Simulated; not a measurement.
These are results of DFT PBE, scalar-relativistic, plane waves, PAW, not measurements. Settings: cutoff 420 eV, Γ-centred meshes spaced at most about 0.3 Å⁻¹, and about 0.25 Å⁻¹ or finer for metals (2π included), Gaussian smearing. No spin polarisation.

All energies are static (0 K, no zero-point motion).

Question: Which of these relaxed structures of Sc₂InSbAs₂ is the lowest in energy?
A.

```cif
data_structure
_symmetry_space_group_name_H-M 'P4/mmm'
_symmetry_Int_Tables_number 123
_cell_length_a 5.3888
_cell_length_b 5.3888
_cell_length_c 6.4121
_cell_angle_alpha 90.000
_cell_angle_beta 90.000
_cell_angle_gamma 90.000
_cell_volume 186.20
loop_
_atom_site_label
_atom_site_type_symbol
_atom_site_symmetry_multiplicity
_atom_site_Wyckoff_symbol
_atom_site_fract_x
_atom_site_fract_y
_atom_site_fract_z
_atom_site_occupancy
Sc1 Sc 2 f 0.50000 0.00000 0.00000 1
In1 In 1 b 0.00000 0.00000 0.50000 1
Sb1 Sb 1 a 0.00000 0.00000 0.00000 1
As1 As 2 h 0.50000 0.50000 0.80568 1
```

B.

```cif
data_structure
_symmetry_space_group_name_H-M 'P-6m2'
_symmetry_Int_Tables_number 187
_cell_length_a 4.6535
_cell_length_b 4.6535
_cell_length_c 11.4702
_cell_angle_alpha 90.000
_cell_angle_beta 90.000
_cell_angle_gamma 120.000
_cell_volume 215.11
loop_
_atom_site_label
_atom_site_type_symbol
_atom_site_symmetry_multiplicity
_atom_site_Wyckoff_symbol
_atom_site_fract_x
_atom_site_fract_y
_atom_site_fract_z
_atom_site_occupancy
Sc1 Sc 2 h 0.33333 0.66667 0.74163 1
In1 In 1 e 0.66667 0.33333 0.00000 1
Sb1 Sb 1 c 0.33333 0.66667 0.00000 1
As1 As 2 i 0.66667 0.33333 0.72256 1
```

C.

```cif
data_structure
_symmetry_space_group_name_H-M 'P-6m2'
_symmetry_Int_Tables_number 187
_cell_length_a 4.8262
_cell_length_b 4.8262
_cell_length_c 8.6262
_cell_angle_alpha 90.000
_cell_angle_beta 90.000
_cell_angle_gamma 120.000
_cell_volume 174.00
loop_
_atom_site_label
_atom_site_type_symbol
_atom_site_symmetry_multiplicity
_atom_site_Wyckoff_symbol
_atom_site_fract_x
_atom_site_fract_y
_atom_site_fract_z
_atom_site_occupancy
Sc1 Sc 2 g 0.00000 0.00000 0.16824 1
In1 In 1 b 0.00000 0.00000 0.50000 1
Sb1 Sb 1 e 0.66667 0.33333 0.00000 1
As1 As 1 d 0.33333 0.66667 0.50000 1
As2 As 1 f 0.66667 0.33333 0.50000 1
```

Answer: A. The next of these, B, lies 19 meV/atom higher. Forms: A P4/mmm; B P-6m2; C P-6m2. Counting As or Sb atoms around In and Sc (for each partner element, those within 1.25 times its shortest distance or 1.15 times the sum of covalent radii, where it is the nearest in units of that sum or under 1.3; a plus sign parts groups by distance over the sum of covalent radii): A has Sc 2+4, In 2; B has Sc 4, In 3+2; C has Sc 3, In 6. A holds As–As pairs (shortest 2.49 Å) (bonds between like non-metal atoms; other contacts aren't counted). All come from invented guesses.

The k mesh leaves some 4 meV/atom of noise in the energy of each metallic cell. Weakly bound directions are ill-defined at this level, which has no dispersion term (P-6m2 at 35.9 Å³/atom), and this can change margins and order among such cells. Spin–orbit coupling, which can matter for Sb, is left out. Cells relaxed within their symmetry can be saddle points. Some candidate types were left out of the draw beforehand, so a known form may be missing.
